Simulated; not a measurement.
Input

```yaml
crystal:
  lattice:
    - [0.0, 2.6531206492, 2.6531206492]
    - [2.6531206492, 0.0, 2.6531206492]
    - [2.6531206492, 2.6531206492, 0.0]
  atoms:
    - { symbol: Mn, position: [0.125, 0.125, 0.125], spin: 2.622 }
    - { symbol: Mn, position: [0.875, 0.875, 0.875], spin: -2.622 }
hamiltonian:
  xc: rpbe
  pseudopotentials:
    kind: paw
    paw:
      Mn: "pseudopotentials/Mn.paw"
basis:
  ecutwfc: 420
  fft_grid_basis: typed
kpoints:
  mp_grid: { grid: [17, 17, 17], shift: [0, 0, 0] }
magnetization:
  spin_polarized: true
scf:
  occupations: { method: fermi_dirac, width: 0.05 }
output:
  write_density: true
  write_potential: true
  elf: true
  volumetric_format: npy
```

Output

```
Engine: dft, aarch64-unknown-linux-gnu
Pseudopotentials: kind: paw
Pseudopotential: Mn, paw, valence charge 15, recommended cutoff 420 eV (normal) 
Functional definition: RPBE
  parameter kappa = 0.804
  parameter beta = 0.06672455060314922
  exchange = rpbe_x(kappa = kappa, mu = beta*pi^2/3)
  correlation = pbe_c(beta = beta)
Crystal: 2 atoms, lattice volume = 37.351 Å³
Basis set: ecut = 420 eV, 725 PW (Γ)
Bands: 22, of which v1, the nominal top of the filled ones, is band 15 counted from 1 (14 counted from 0)
Symmetry: 24 space group operations
Space group: F-43m (ITA 216), of the structure as read, at distance tolerance 3.3e-5 Å
Magnetic group: BNS 227.130 (UNI 1632), of the structure as read, at distance tolerance 3.3e-5 Å
k-points: 165 of 4913 (time reversal used)
Non-local potential: Mn, projectors of the file, l = 0: 3, l = 1: 2, l = 2: 3, l = 3: 1
PAW form: soft (Blöchl's): semilocal exchange-correlation on the pseudo side does not see the compensation charge
PAW frozen core: Mn, regenerated for the run's functional, and the local potential with it (the file was generated under x = pbe(κ = 0.804, μ = 0.2195149727645171), c = pbe(β = 0.06672455060314922))
PAW one-centre angular grid: Mn, 590 points (default); XC on 64 Gauss nodes
Initial density: superposition of atomic densities (chi_scale 0.1, normalization cell)
Starting moments: Σ|m| = 5.244 μB on 2 of 2 sites
Starting magnetic order: antiferromagnet; an inversion exchanges its spin sublattices: spin-degenerate at every k-point
Initial wavefunctions: pseudopotential atomic-orbital guess
Functional: x = rpbe, c = pbe(β = 0.06672455060314922)
iter 1 solved again at ethr=1.46e-3 eV; its pass at ethr=3.10e-3 eV (dr2=4.37e-1 eV) is discarded
SCF iter   1: F=—  HF=-7803.229774 eV  |F-HF|=—  |Δ(HF+E_count)|=         —  Δρ=3.26e-2 (↑3.26e-2 ↓3.26e-2)  dr2=4.42e-1  dr2_m=1.71e-1  M=0.000 μB ∫|m|=5.515 μB  β_m=0.30  ethr=1.46e-3  ⟨swp⟩=1.0  Hψ=37527  notcnv=0
Mixer restart at iter 1: flushing history
spin=Collinear: Kerker preconditioning applied to the charge; magnetization (m = ρ↑ − ρ↓) channel mixes plain (no charge-response kernel on spin).
SCF iter   2: F=—  HF=-7803.474562 eV  |F-HF|=—  |Δ(HF+E_count)|=   2.45e-1  Δρ=3.06e-2 (↑3.06e-2 ↓3.06e-2)  dr2=1.84e-1  dr2_m=2.58e-1  M=-0.000 μB ∫|m|=5.776 μB  β_m=0.65  ethr=1.46e-3  ⟨swp⟩=2.0  Hψ=9288  notcnv=0
SCF iter   3: F=—  HF=-7804.233610 eV  |F-HF|=—  |Δ(HF+E_count)|=   7.59e-1  Δρ=1.96e-2 (↑1.96e-2 ↓1.95e-2)  dr2=2.34e-1  dr2_m=8.35e-2  M=-0.000 μB ∫|m|=5.909 μB  β_m=0.82  ethr=6.12e-4  ⟨swp⟩=2.0  Hψ=10018  notcnv=0  defer=78
SCF iter   4: F=—  HF=-7804.522788 eV  |F-HF|=—  |Δ(HF+E_count)|=   2.89e-1  Δρ=7.80e-3 (↑7.73e-3 ↓7.80e-3)  dr2=8.96e-2  dr2_m=6.63e-3  M=0.000 μB ∫|m|=5.857 μB  β_m=0.91  ethr=6.12e-4  ⟨swp⟩=2.6  Hψ=13091  notcnv=0  defer=156
SCF iter   5: F=—  HF=-7804.514017 eV  |F-HF|=—  |Δ(HF+E_count)|=   8.77e-3  Δρ=4.12e-3 (↑3.89e-3 ↓4.12e-3)  dr2=1.35e-2  dr2_m=3.82e-4  M=0.000 μB ∫|m|=5.772 μB  β_m=0.96  ethr=2.99e-4  ⟨swp⟩=2.3  Hψ=12835  notcnv=0  defer=122
SCF iter   6: F=—  HF=-7804.516928 eV  |F-HF|=—  |Δ(HF+E_count)|=   2.91e-3  Δρ=1.43e-3 (↑1.43e-3 ↓7.18e-4)  dr2=1.10e-3  dr2_m=8.13e-5  M=0.000 μB ∫|m|=5.818 μB  β_m=0.88  ethr=4.49e-5  ⟨swp⟩=2.1  Hψ=12258  notcnv=0  defer=122
SCF iter   7: F=—  HF=-7804.517188 eV  |F-HF|=—  |Δ(HF+E_count)|=   2.60e-4  Δρ=6.72e-4 (↑2.96e-4 ↓6.72e-4)  dr2=2.36e-4  dr2_m=2.34e-5  M=-0.000 μB ∫|m|=5.828 μB  β_m=0.75  ethr=3.66e-6  ⟨swp⟩=2.0  Hψ=13134  notcnv=0  defer=122
SCF iter   8: F=—  HF=-7804.517216 eV  |F-HF|=—  |Δ(HF+E_count)|=   2.75e-5  Δρ=1.35e-4 (↑1.08e-4 ↓1.35e-4)  dr2=1.34e-5  dr2_m=1.91e-6  M=0.000 μB ∫|m|=5.828 μB  β_m=0.87  ethr=7.87e-7  ⟨swp⟩=2.0  Hψ=9680  notcnv=0  defer=122
SCF iter   9: F=—  HF=-7804.517232 eV  |F-HF|=—  |Δ(HF+E_count)|=   1.58e-5  Δρ=5.20e-5 (↑5.20e-5 ↓5.11e-5)  dr2=2.94e-6  dr2_m=3.86e-8  M=-0.000 μB ∫|m|=5.828 μB  β_m=0.92  ethr=4.48e-8  ⟨swp⟩=2.0  Hψ=9634  notcnv=0  defer=121
SCF iter  10: F=—  HF=-7804.517232 eV  |F-HF|=—  |Δ(HF+E_count)|=   5.95e-7  Δρ=6.04e-6 (↑5.35e-6 ↓6.04e-6)  dr2=2.75e-8  dr2_m=2.82e-9  M=0.000 μB ∫|m|=5.827 μB  β_m=0.96  ethr=9.80e-9  ⟨swp⟩=2.0  Hψ=9566  notcnv=0  defer=121
SCF iter  11: F=-7804.517232 eV  HF=-7804.517232 eV  |F-HF|=7.73e-11  |Δ(HF+E_count)|=   3.97e-8  Δρ=1.15e-6 (↑1.10e-6 ↓1.15e-6)  dr2=1.23e-9  dr2_m=3.21e-11  M=-0.000 μB ∫|m|=5.827 μB  ethr=9.16e-11  ⟨swp⟩=3.4  Hψ=20325  notcnv=0
SCF 1 converged in 11 iterations: F = -7804.517232 eV  dr2 = 1.23e-9
SCF converged after 11 iterations
Magnetization: -0.0000 μB (15.0000 up, 15.0000 down)
Absolute magnetization: 5.8267 μB (∫|ρ↑−ρ↓|, with the PAW one-centre terms)
Spin contamination: 2.2186 ħ² per cell (⟨S²⟩ above its minimum at these occupations)
Per-site moments (μB) at R_I (Å): [(2.6222259359051123, 0.9477888261238077), (-2.6222259261465686, 0.9477888261238077)]
Free energy (F): -7804.517232 eV
Harris-Foulkes:  -7804.517232 eV  (|F-HF|=7.73e-11)
Internal energy: -7804.511736 eV  (E = F + TS)
E sigma→0 (E₀):  -7804.514484 eV
Entropy (-TS):   -0.005496 eV (-2.748 meV/atom)
Fermi energy:    10.748341 eV
--- Per-component energies (eV) ---
  E_band       = -610.063123
  E_kinetic    = 606.508368
  E_local      = -4728.440710  (includes V_loc(G=0)·N_el)
  E_nonlocal   = 487.573068
  E_hartree    = 1956.810825
  E_xc         = -225.001690
  E_vxc        = -287.173618  (∫ρ·V_xc dr)
  E_paw        = -2612.755095  (= ΣΔE_a)
  E_vpaw       = -602.149072  (= ΣTr[D̂ρ^β])
  E_aug_tail   = -0.000019  (compensation charges beyond the density's cutoff)
  E_ewald      = -3289.107108
  E_core_change = -0.099375  (= ΣΔE_core)
  E_smearing   = -0.005496  (= −TS)
  E_closure    = 0.000000  (closes the sum)
  Σ components = -7804.517232   (vs F -7804.517232, Δ=0.00e0)
--- Band table (eV; the first three rows and the last of 330) ---
  k-point 0 ↑: bands = ["-70.2864", "-67.3101", "-38.9866", "-38.9866", "-38.9866", "-36.0271", "-36.0271", "-36.0271", "4.5393", "7.9410", "7.9410", "8.0344", "8.0344", "8.0344", "10.8609", "10.8609", "10.8609", "12.2902", "12.2902", "22.3310", "22.3310", "22.3310"]
  k-point 1 ↑: bands = ["-70.2863", "-67.3102", "-38.9869", "-38.9869", "-38.9867", "-36.0273", "-36.0269", "-36.0269", "4.5991", "7.9036", "7.9036", "8.0333", "8.0801", "8.0801", "10.8269", "10.8681", "10.8681", "12.2857", "12.2857", "20.9572", "21.8149", "21.8149"]
  k-point 2 ↑: bands = ["-70.2860", "-67.3106", "-38.9875", "-38.9875", "-38.9868", "-36.0280", "-36.0263", "-36.0263", "4.7766", "7.8545", "7.8545", "8.0313", "8.1513", "8.1513", "10.7276", "10.8905", "10.8905", "12.2728", "12.2728", "19.4072", "21.2429", "21.2429"]
  k-point 164 ↓: bands = ["-70.2817", "-67.3152", "-39.0036", "-39.0014", "-38.9746", "-36.0442", "-36.0152", "-36.0132", "7.3751", "7.4441", "8.0137", "8.4050", "8.4376", "9.3733", "10.1239", "10.8625", "12.0416", "12.3449", "12.8971", "13.4218", "13.5178", "14.2426"]
```

The run behind this (2 atoms in its input) took 19 s (wall time) on 2 threads (processor not recorded). The program was a development build.
